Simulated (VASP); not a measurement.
# CeN (Fm-3m) in VASP: a series of runs

The runs below take CeN through single point, with PBEsol+U.

Everything below comes from runs of VASP 6.6.1. Logs are shortened: lines on timing, memory, paths and dates and some standing lists are left out, and cuts for length are marked.

## (1) The structure

The structure is cubic, space group Fm-3m (No. 225). Conventional cell: a = 5.011 Å, b = 5.011 Å, c = 5.011 Å, α = 90.00°, β = 90.00°, γ = 90.00°. Ce (site symmetry m-3m) is surrounded by 6 N at 2.51 Å. N (site symmetry m-3m) is surrounded by 6 Ce at 2.51 Å.

The cell was built by a generator and isn't the measured one.

## (2) Single point, PBEsol+U, collinear spin, typed start

INCAR reads:

```
ALGO     = Normal         # electronic algorithm
EDIFF    = 1E-7           # SCF threshold, eV
ENCUT    = 520            # plane-wave cutoff, eV
GGA      = PS             # functional
ISIF     = 2              # what is computed and relaxed
ISMEAR   = 0              # smearing method
ISPIN    = 2              # spin polarisation
LASPH    = True           # aspherical terms in the spheres
LCHARG   = True           # write CHGCAR
LDAU     = True           # DFT+U
LDAUJ    = 0.5 0        
LDAUL    = 3 -1           # shell
LDAUPRINT= 1            
LDAUTYPE = 1            
LDAUU    = 3 0            # U, eV
LELF     = True           # ELF
LMAXMIX  = 6              # l up to which the mixer works
LORBIT   = 11             # projections on sites
LREAL    = False          # projectors in reciprocal space
LVHAR    = True         
LWAVE    = False          # write WAVECAR
MAGMOM   = 1 0            # initial moments
NBANDS   = 20             # bands
NELM     = 150            # most SCF steps
PREC     = Accurate       # precision mode
SIGMA    = 0.05           # smearing width, eV
```

KPOINTS reads:

```
k-points
0
Gamma
  7 7 7
```

POSCAR reads:

```
CeN
1.0
    0.0000000000      2.5055025500      2.5055025500
    2.5055025500      0.0000000000      2.5055025500
    2.5055025500      2.5055025500      0.0000000000
Ce N
1 1
Direct
    0.5000000000      0.5000000000      0.5000000000
    0.0000000000      0.0000000000      0.0000000000
```

Potentials or basis: VASP PAW PBE potentials, release 64 (Ce, N).

On the command line:

```
> cat potpaw_PBE.64/Ce/POTCAR potpaw_PBE.64/N/POTCAR > POTCAR
> mpirun -np 1 vasp_std > vasp.out
```

OUTCAR:

```text
EDIFF = 1E-7
   ENCUT = 520
   GGA = PS
   ISIF = 2
   ISMEAR = 0
   ISPIN = 2
   LASPH = True
   LORBIT = 11
   LREAL = False
   NELM = 150
   PREC = Accurate

 ion  position               nearest neighbor table
   1  0.500  0.500  0.500-
   2  0.000  0.000  0.000-

  LATTYP: Found a face centered cubic cell.
 ALAT       =     5.0110051000

  Lattice vectors:

 A1 = (   0.0000000000,   2.5055025500,   2.5055025500)
 A2 = (   2.5055025500,   0.0000000000,   2.5055025500)
 A3 = (   2.5055025500,   2.5055025500,   0.0000000000)

Analysis of symmetry for initial positions (statically):
=====================================================================
 Subroutine PRICEL returns:
 Original cell was already a primitive cell.

 Routine SETGRP: Setting up the symmetry group for a
 face centered cubic supercell.

 Subroutine GETGRP returns: Found 48 space group operations
 (whereof 48 operations were pure point group operations)
 out of a pool of 48 trial point group operations.

The static configuration has the point symmetry O_h .

Analysis of symmetry for dynamics (positions and initial velocities):
=====================================================================
 Subroutine PRICEL returns:
 Original cell was already a primitive cell.

 Routine SETGRP: Setting up the symmetry group for a
 face centered cubic supercell.

 Subroutine GETGRP returns: Found 48 space group operations
 (whereof 48 operations were pure point group operations)
 out of a pool of 48 trial point group operations.

The dynamic configuration has the point symmetry O_h .

Analysis of structural, dynamic, and magnetic symmetry:
=====================================================================
 Subroutine PRICEL returns:
 Original cell was already a primitive cell.

 Routine SETGRP: Setting up the symmetry group for a
 face centered cubic supercell.

 Subroutine GETGRP returns: Found 48 space group operations
 (whereof 48 operations were pure point group operations)
 out of a pool of 48 trial point group operations.

The overall configuration has the point symmetry O_h .

 Subroutine INISYM returns: Found 48 space group operations
[... 173 lines left out ...]
  o =  0.0704  v =  0.0000  0.0000  0.0000  0.0000  0.0000  0.0000  0.0000  0.0001  0.0000  0.0001  0.0194  0.6123  0.0000 -0.7904      0.0000  0.0000  0.0000  0.0000  0.0000  0.0000  0.0000  0.0000  0.0000  0.0000  0.0000  0.0000  0.0000  0.0000
  o =  0.1164  v =  0.0000 -1.0000  0.0000  0.0000  0.0000 -0.0000  0.0000  0.0000  0.0000  0.0000  0.0000  0.0000  0.0000  0.0000      0.0000  0.0000  0.0000  0.0000  0.0000  0.0000  0.0000  0.0000  0.0000  0.0000  0.0000  0.0000  0.0000  0.0000
  o =  0.1165  v =  0.0000  0.0000  0.0000  0.0000  0.0000  0.0000  0.0000  0.0000  1.0000  0.0000  0.0000  0.0000 -0.0000  0.0000      0.0000  0.0000  0.0000  0.0000  0.0000  0.0000  0.0000  0.0000  0.0000  0.0000  0.0000  0.0000  0.0000  0.0000

 number of electron      16.9999999 magnetization      -0.0000878

 Free energy of the ion-electron system (eV)
  ---------------------------------------------------
  ext. energy  EPLUGINS =         0.00000000
  ---------------------------------------------------
  free energy    TOTEN  =       -17.32281217 eV

  energy without entropy =      -17.31883962  energy(sigma->0) =      -17.32082589

 E-fermi :   9.0691     XC(G=0): -11.9724

 val. band max:        9.0547666227   @ k =   0.2857   0.0000   0.0000
 cond. band min:       9.0880466701   @ k =   0.0000   0.0000   0.0000
 fundamental gap:      0.0332800474
 Fermi energy:         9.0690812250

 spin component 1

 k-point     1 :       0.0000    0.0000    0.0000
  band No.  band energies     occupation
      1     -25.9302      1.00000
      2      -7.6217      1.00000
      3      -7.6217      1.00000
      4      -7.6217      1.00000
      5      -4.4320      1.00000
      6       6.9213      1.00000
[... 436 lines left out ...]
      6       5.4898      1.00000
[... 12 lines left out ...]
     19      16.0836      0.00000
     20      17.8185      0.00000
 Fermi energy:         9.0690812250

 spin component 2

 k-point     1 :       0.0000    0.0000    0.0000
  band No.  band energies     occupation
      1     -25.9303      1.00000
      2      -7.6217      1.00000
      3      -7.6217      1.00000
      4      -7.6217      1.00000
      5      -4.4320      1.00000
      6       6.9213      1.00000
[... 449 lines left out ...]
     19      16.0836      0.00000
     20      17.8185      0.00000

------------------------ aborting loop because EDIFF is reached ----------------------------------------

  FORCE on cell =-STRESS in cart. coord.  units (eV):
  Direction    XX          YY          ZZ          XY          YZ          ZX
  --------------------------------------------------------------------------------------
  -------------------------------------------------------------------------------------
  Total       -0.3284594     -0.3284594     -0.3284594     -0.0000000      0.0000000      0.0000000
  in kB      -16.7292974    -16.7292974    -16.7292974     -0.0000000      0.0000000      0.0000000
  external PRESSURE =     -16.7292974 kB  Pullay stress =       0.0000000 kB

 VOLUME and BASIS-vectors are now :
 -----------------------------------------------------------------------------
  energy-cutoff  :      520.00
  volume of cell :       31.46
      direct lattice vectors                 reciprocal lattice vectors
     0.000000000  2.505502550  2.505502550    -0.199560763  0.199560763  0.199560763
     2.505502550  0.000000000  2.505502550     0.199560763 -0.199560763  0.199560763
     2.505502550  2.505502550  0.000000000     0.199560763  0.199560763 -0.199560763

 POSITION                                       TOTAL-FORCE (eV/Angst)
 -----------------------------------------------------------------------------------
      2.50550      2.50550      2.50550         0.000000      0.000000     -0.000000
      0.00000      0.00000      0.00000         0.000000      0.000000      0.000000
 -----------------------------------------------------------------------------------
    total drift:                                0.000000      0.000000      0.000000

  FREE ENERGIE OF THE ION-ELECTRON SYSTEM (eV)
  ---------------------------------------------------
  free  energy   TOTEN  =       -17.3228121669 eV

  energy  without entropy=      -17.3188396152  energy(sigma->0) =      -17.32082589

 total charge

# of ion       s       p       d       f       tot
--------------------------------------------------
    1        2.016   5.750   1.084   0.801   9.651
    2        1.261   2.359   0.000   0.000   3.620
--------------------------------------------------
tot          3.278   8.109   1.084   0.801  13.272

 magnetization (x)

# of ion       s       p       d       f       tot
--------------------------------------------------
    1        0.000   0.000  -0.000  -0.000  -0.000
    2       -0.000  -0.000   0.000   0.000  -0.000
--------------------------------------------------
tot          0.000  -0.000  -0.000  -0.000  -0.000
```

OSZICAR:

```text
N       E                     dE             d eps       ncg     rms          rms(c)
DAV:   1     0.115801200482E+03    0.11580E+03   -0.70202E+03  1768   0.108E+03
DAV:   2    -0.716829549195E+01   -0.12297E+03   -0.97919E+02  1716   0.198E+02
[... 14 lines left out ...]
DAV:  17    -0.173228543771E+02    0.25114E-03   -0.57361E-04  2500   0.140E-01    0.666E-02
DAV:  18    -0.173228117685E+02    0.42609E-04   -0.15111E-04  2500   0.813E-02    0.193E-02
DAV:  19    -0.173228133714E+02   -0.16029E-05   -0.31768E-05  2380   0.214E-02    0.186E-02
DAV:  20    -0.173228118275E+02    0.15439E-05   -0.16488E-05  2496   0.128E-02    0.420E-03
DAV:  21    -0.173228122114E+02   -0.38395E-06   -0.29394E-07  1512   0.346E-03    0.323E-03
DAV:  22    -0.173228121669E+02    0.44492E-07   -0.20681E-07   904   0.184E-03
   1 F= -.17322812E+02 E0= -.17320826E+02  d E =-.397255E-02  mag=     0.0002
```

stdout:

```text
POSCAR found type information on POSCAR CeN
 POSCAR found :  2 types and       2 ions
 scaLAPACK will be used
 -----------------------------------------------------------------------------
|                                                                             |
|                                                                             |
|     You enforced a specific xc type in the INCAR file but a different       |
|     I HOPE YOU KNOW WHAT YOU ARE DOING!                                     |
|                                                                             |
 -----------------------------------------------------------------------------

 LDA part: xc-table for (Slater+PW92), standard interpolation
 POSCAR, INCAR and KPOINTS ok, starting setup
 FFT: planning ... GRIDC
 FFT: planning ... GRID_SOFT
 FFT: planning ... GRID
 WAVECAR not read
 entering main loop
```

Wall time 49 s (1 thread of Intel Xeon Platinum 8488C (Sapphire Rapids), shared host); peak memory 0.19 GiB.

What came out:

* Free energy: -17.3228 eV
* Pressure: -1.7 GPa
* Band gap on the k mesh: none (metal or under the smearing width)
* Net moment: 0.00 μB per cell
* Valence electrons inside the program's atomic spheres: Ce 9.65; N 3.62

Levels at points of the mesh, in eV from the Fermi level:
Spin up:
```csv
k point,band 6,band 7,band 8,band 9,band 10,band 11,band 12,band 13
"(0.00, 0.00, 0.00)",-2.15,-2.15,-2.15,0.02,1.09,1.09,1.09,1.42
```
Spin down:
```
           k point  band 7  band 8  band 9  band 10  band 11  band 12
(0.00, 0.00, 0.00)   -2.15   -2.15    0.02     1.09     1.09     1.09
```

Eigenvalues of the final occupation matrices:
```
    site  spin  trace                         eigenvalues
site 1 f     1   0.40  0.03 0.03 0.03 0.07 0.07 0.07 0.12
site 1 f     2   0.40  0.03 0.03 0.03 0.07 0.07 0.07 0.12
```

Caveat: the magnetic or orbital state may not be the lowest; the PAW data sets were made with another functional, which shifts forces and pressure a little; spin-orbit coupling is left out, which moves the levels of the heavy elements.

## (3) Single point, PBEsol+U, collinear spin, twin_end start

INCAR reads:

```
SYSTEM = CeN
PREC = Accurate
ENCUT = 520
EDIFF = 1E-6
ISMEAR = 0
SIGMA = 0.05
LREAL = .FALSE.
LASPH = .TRUE.
NELM = 150
ALGO = Normal
ISIF = 2
LWAVE = .FALSE.
LCHARG = .FALSE.
ISPIN = 2
MAGMOM = 0.67 -0.02
LORBIT = 11
LMAXMIX = 6
LDAU = .TRUE.
LDAUTYPE = 1
LDAUL = 3 -1
LDAUU = 3 0
LDAUJ = 0.5 0
LDAUPRINT = 1
GGA = PS
NBANDS = 20
```

KPOINTS reads:

```
Automatic mesh
0
G
  7 7 7
  0 0 0
```

POSCAR is that of step 2.

Potentials or basis: VASP PAW PBE potentials, release 64 (Ce, N).

On the command line:

```
> cat potpaw_PBE.64/Ce/POTCAR potpaw_PBE.64/N/POTCAR > POTCAR
> mpirun -np 1 vasp_std > vasp.out
```

OUTCAR:

```text
SYSTEM = CeN
   PREC = Accurate
   ENCUT = 520
   EDIFF = 1E-6
   ISMEAR = 0
   LREAL = .FALSE.
   LASPH = .TRUE.
   NELM = 150
   ISIF = 2
   ISPIN = 2
   LORBIT = 11
   GGA = PS

 ion  position               nearest neighbor table
   1  0.500  0.500  0.500-
   2  0.000  0.000  0.000-

  LATTYP: Found a face centered cubic cell.
 ALAT       =     5.0110051000

  Lattice vectors:

 A1 = (   0.0000000000,   2.5055025500,   2.5055025500)
 A2 = (   2.5055025500,   0.0000000000,   2.5055025500)
 A3 = (   2.5055025500,   2.5055025500,   0.0000000000)

Analysis of symmetry for initial positions (statically):
=====================================================================
 Subroutine PRICEL returns:
[... 701 lines left out ...]
  band No.  band energies     occupation
      1     -25.5240      1.00000
      2      -7.2946      1.00000
      3      -7.2946      1.00000
      4      -7.2946      1.00000
      5      -4.3503      1.00000
      6       7.1283      1.00000
[... 449 lines left out ...]
     19      16.3377      0.00000
     20      17.9669      0.00000

------------------------ aborting loop because EDIFF is reached ----------------------------------------

  FORCE on cell =-STRESS in cart. coord.  units (eV):
  Direction    XX          YY          ZZ          XY          YZ          ZX
  --------------------------------------------------------------------------------------
  -------------------------------------------------------------------------------------
  Total        0.6726804      0.6726804      0.6726804      0.0000000     -0.0000000     -0.0000000
  in kB       34.2613748     34.2613748     34.2613748      0.0000000     -0.0000000     -0.0000000
  external PRESSURE =      34.2613748 kB  Pullay stress =       0.0000000 kB

 VOLUME and BASIS-vectors are now :
 -----------------------------------------------------------------------------
  energy-cutoff  :      520.00
  volume of cell :       31.46
      direct lattice vectors                 reciprocal lattice vectors
     0.000000000  2.505502550  2.505502550    -0.199560763  0.199560763  0.199560763
     2.505502550  0.000000000  2.505502550     0.199560763 -0.199560763  0.199560763
     2.505502550  2.505502550  0.000000000     0.199560763  0.199560763 -0.199560763

 POSITION                                       TOTAL-FORCE (eV/Angst)
 -----------------------------------------------------------------------------------
      2.50550      2.50550      2.50550        -0.000000      0.000000     -0.000000
      0.00000      0.00000      0.00000         0.000000     -0.000000      0.000000
 -----------------------------------------------------------------------------------
    total drift:                                0.000000      0.000000      0.000000

  FREE ENERGIE OF THE ION-ELECTRON SYSTEM (eV)
  ---------------------------------------------------
  free  energy   TOTEN  =       -17.3665985871 eV

  energy  without entropy=      -17.3628823030  energy(sigma->0) =      -17.36474045

 total charge

# of ion       s       p       d       f       tot
--------------------------------------------------
    1        2.026   5.754   1.026   0.880   9.686
    2        1.260   2.373   0.000   0.000   3.634
--------------------------------------------------
tot          3.286   8.127   1.026   0.880  13.320

 magnetization (x)

# of ion       s       p       d       f       tot
--------------------------------------------------
    1       -0.001  -0.004   0.025   0.521   0.541
    2       -0.002  -0.022   0.000   0.000  -0.024
--------------------------------------------------
tot         -0.003  -0.025   0.025   0.521   0.518
```

stdout:

```text
POSCAR found type information on POSCAR CeN
 POSCAR found :  2 types and       2 ions
 scaLAPACK will be used
 -----------------------------------------------------------------------------
|                                                                             |
|                                                                             |
|     You enforced a specific xc type in the INCAR file but a different       |
|     I HOPE YOU KNOW WHAT YOU ARE DOING!                                     |
|                                                                             |
 -----------------------------------------------------------------------------

 LDA part: xc-table for (Slater+PW92), standard interpolation
 POSCAR, INCAR and KPOINTS ok, starting setup
 FFT: planning ... GRIDC
 FFT: planning ... GRID_SOFT
 FFT: planning ... GRID
 WAVECAR not read
 entering main loop
```

Run time: 55 s. Hardware: 1 thread of Intel Xeon Platinum 8488C (Sapphire Rapids), shared host; peak memory 0.2 GiB.

What came out:

```yaml
Free_energy: -17.3666 eV
Pressure: 3.4 GPa
Band_gap_on_the_k_mesh: none (metal or under the smearing width)
Net_moment: 0.58 μB per cell
Site_moments: Ce +0.54; N -0.02 μB
Valence_electrons_inside_the_program's_atomic_spheres: Ce 9.69; N 3.63
```

Levels at points of the mesh, in eV from the Fermi level:
Spin up:
| k point | band 7 | band 8 | band 9 | band 10 | band 11 | band 12 |
| --- | --- | --- | --- | --- | --- | --- |
| (0.00, 0.00, 0.00) | -1.88 | -1.88 | -0.50 | 1.55 | 1.55 | 1.55 |
Spin down:
| k point | band 5 | band 6 | band 7 | band 8 | band 9 | band 10 | band 11 | band 12 |
| --- | --- | --- | --- | --- | --- | --- | --- | --- |
| (0.00, 0.00, 0.00) | -13.28 | -1.80 | -1.80 | -1.80 | 1.52 | 1.72 | 1.72 | 1.72 |

Eigenvalues of the final occupation matrices:
```
    site  spin  trace                         eigenvalues
site 1 f     1   0.70  0.02 0.02 0.02 0.06 0.06 0.06 0.47
site 1 f     2   0.18  0.00 0.02 0.02 0.02 0.04 0.04 0.04
```

Caveat: the magnetic or orbital state may not be the lowest; the PAW data sets were made with another functional, which shifts forces and pressure a little; spin-orbit coupling is left out, which moves the levels of the heavy elements.

[end of part 1 of 2]
